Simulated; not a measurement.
Computed with DFT PBE, scalar-relativistic, plane waves, PAW. All cells share a 420 eV cutoff and Γ-centred k meshes spaced at most about 0.3 Å⁻¹ (about 0.25 or finer for metals, 2π included). No spin polarisation.

These are static total energies at zero pressure.

Two forms of Sn3Br were relaxed alike.

A.

```
Sn Br
1.0
     6.17004    0.00000    0.00000
     0.00000    6.17004    0.00000
     0.00000    0.00000    6.17004
Sn Br
6 2
Direct
  0.25000 0.00000 0.50000
  0.50000 0.75000 0.00000
  0.75000 0.00000 0.50000
  0.50000 0.25000 0.00000
  0.00000 0.50000 0.75000
  0.00000 0.50000 0.25000
  0.00000 0.00000 0.00000
  0.50000 0.50000 0.50000
```

B.

```
Sn Br
1.0
     4.85415    0.00000    0.00000
     0.00000    4.85415    0.00000
     0.00000    0.00000    4.85415
Sn Br
3 1
Direct
  0.00000 0.50000 0.50000
  0.50000 0.50000 0.00000
  0.50000 0.00000 0.50000
  0.00000 0.00000 0.00000
```

Question: Which is lower in energy, and by how much?

Answer: They are level within the accuracy (5 meV/atom apart, with A the lower in these runs). A has space group Pm-3n (No. 223), 29.4 Å³/atom and no gap on its mesh; B has space group Pm-3m (No. 221), 28.6 Å³/atom and no gap. Counting Sn atoms around Br (those within 1.25 times the shortest such distance or 1.15 times the sum of covalent radii; the shortest distance is added where it is long for a bond), A and B both have Br 12 from 3.4 Å. Even the lower one lies +0.11 eV/atom against the reference forms of the elements (uncorrected), so neither is stable at this level. Both come from invented guesses. The lowest form computed isn't among them: it has space group P6/mmm (No. 191), 29.6 Å³/atom and lies 117 meV/atom below the best shown.

For metals, differences of a few meV/atom aren't resolved. In Pm-3m an odd number of electrons in the primitive cell allows no gap without spin; a larger cell or a magnetic state could open one. Cells relaxed within their symmetry can be saddle points. Some structure types and database cells were kept out of the candidates from the start, so a known form may be missing.
